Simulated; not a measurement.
This trial cell of SnGe2 was written down by chemical analogy (P-3m1, No. 164). Its size is a guess.

```
Sn Ge
1.0
     4.00000    0.00000    0.00000
    -2.00000    3.46410    0.00000
     0.00000    0.00000    4.90000
Sn Ge
1 2
Direct
  0.00000 0.00000 0.00000
  0.33333 0.66667 0.42000
  0.66667 0.33333 0.58000
```

Level of theory: DFT PBE, scalar-relativistic, plane waves, PAW. Cutoff 420 eV, Gaussian smearing, Γ-centred meshes. Cell and atoms relax first on a coarse mesh, the cell is then made exact in the group found at 0.06 to 0.08 Å, and last on a converged mesh; the steps can't lower the symmetry of their start. No spin polarisation.

A guess keeps its type if space group and coordination stay and the shape of the cell changes little (axis ratios within about 15 %, angles within 6°); the volume may change.

Task: Does it keep its structure type, or change into something else?

Result: It keeps its type. The symmetry stays P-3m1 (No. 164). The volume per atom grows by 2.2 %, from 22.6 to 23.1 Å³. The shortest distance goes from 2.44 Å (Ge–Ge) to 2.60 Å (Ge–Ge). The ratio c/a of the conventional cell changes by a factor of 1.04. Counting neighbours within 15 % of an atom's shortest distance, the start has Ge 3, Sn 6 and the end Ge 3, Sn 6.

The last run used a 12×12×8 mesh (in the run's order of axes) for its 3-atom cell and Gaussian smearing of 0.10 eV. Symmetry constrained the relaxation, so the result can be a saddle point. Another cell of the same search, in P-3m1, lies 118 meV/atom lower, so this cell isn't the stable form at this level.

Cost: 3 of the runs behind this (PBE cell relaxation; inputs of 3 to 6 atoms) took 31 s to 7.5 min of wall time each, on one thread of Intel Xeon at 2.5 GHz (Skylake/Cascade Lake). Launch command: `dft run input.yaml --threads 1 --pin off --max-ram 2560MiB --backend cpu --events-out ev --progress --plain --runs-dir out`. The hosts were shared, and the program was a development build.
